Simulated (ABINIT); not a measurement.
WC:

```
W C
1.0
     1.64035   -2.11804    0.00000
     1.64035    2.11804    0.00000
     0.00000    0.00000    4.30942
W C
1 1
Direct
  0.50000 0.50000 0.50000
  0.00000 0.00000 0.00000
```

The cell was built by a generator and needn't be a form met in nature.

```yaml
Program: ABINIT 10.8.3 (patched build)
Task: single point
Functional: PBE
Potentials_or_basis: JTH PAW PBE v2.0
Cutoff: 517 eV
k_mesh: 10 × 10 × 6
Occupations: fermi-dirac, width 0.05 eV
Spin: no spin polarisation
```

On this cell: pressure -32.3 GPa; largest force under 0.003 eV/Å; band gap on the k mesh none (metal or under the smearing width).

The same run follows on a disturbed copy (atoms moved at random, drawn with an rms of 0.05 Å):

```
W C
1.0
     1.64035   -2.11804    0.00000
     1.64035    2.11804    0.00000
     0.00000    0.00000    4.30942
W C
1 1
Direct
  0.51482 0.52270 0.49389
  0.99651 0.00720 0.99038
```

Question: What does the disturbed cell give?

Answer: The energy (extrapolated to zero smearing) moves by -3.3 meV/atom; pressure -32.3 GPa; largest force 0.226 eV/Å; band gap on the k mesh none (metal or under the smearing width).

Forces on the atoms (eV/Å):
```
W    0.189 -0.017  0.122
C   -0.189  0.017 -0.122
```

Stress tensor (GPa, compression positive):
```
-35.21   0.00   0.02
  0.00  -2.62   0.00
  0.02   0.00 -58.94
```

The energy falls, though the first cell shows no forces: that form is unstable against this distortion, unless noise or another electronic state is at work.

Caveats: the pressure on the cell as given is tens of GPa (some runs); the cell as given lies far from equilibrium (some runs).

Timing: of two timed runs behind this (PBE single point; inputs of 2 atoms), the shorter took 35 s of wall time and the longer 76 s, on one thread of Arm Neoverse V1. Launch command: `abinit run.abi > log 2>&1`. The hosts were shared with other jobs, which can slow a run.
